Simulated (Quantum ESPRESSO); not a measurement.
# Equation of state of TaSBr3 under PW91

```xyz
5
Lattice="5.0645 0.0000 0.0000 0.0000 5.0645 0.0000 0.0000 0.0000 5.0645" Properties=species:S:1:pos:R:3 pbc="T T T"
Ta    2.5323    2.5323    2.5323
S     0.0000    0.0000    0.0000
Br    2.5323    0.0000    0.0000
Br    0.0000    2.5323    0.0000
Br    0.0000    0.0000    2.5323
```

The cell comes from a database or a generator and needn't be the stable form of this composition.

The cell was scaled at fixed shape and fractions and run with Quantum ESPRESSO, GBRV 1.5 PBE, cutoff 612 eV; PW91, k mesh 5 × 5 × 5 on the cell of 5 atoms, cold occupations of 0.1 eV, no spin polarisation, no spin-orbit coupling. The potentials were made for PBE. Energies are those that the program minimises, any entropy of the smearing included.

```csv
V (Å³/atom),energy over the lowest row (meV/atom)
24.4217,15.389
24.9413,?
25.4609,2.091
25.9805,0.000
26.5001,0.576
27.0197,3.459
27.5393,8.468
```

**Question.** Fit the third-order Birch-Murnaghan form, give V0, B0 and B′, and predict the energy left open.

**Answer.** With y = (V0/V)^(2/3), E = E0 + (9 V0 B0/16) [(y - 1)³ B′ + (y - 1)² (6 - 4y)]. Least squares through the rows shown give V0 = 26.1238 Å³/atom, E0 = -0.086 meV, B0 = 39.43 GPa (1 eV/Å³ = 160.218 GPa) and B′ = 4.60, with a largest miss of 0.013 meV. At V = 24.9413 the form with these constants gives 7.095 meV; the run gave 7.093 meV an atom.

Time and hardware: the PW91 equation of state behind this (5 atoms in its input) took 10 min on one thread of AMD EPYC 7R13 (Zen 3). The command was `OMP_NUM_THREADS=1 pw.x -in pw.in > pw.out`. The host was shared with other jobs, which can slow a run. The version of Quantum ESPRESSO was 7.5.
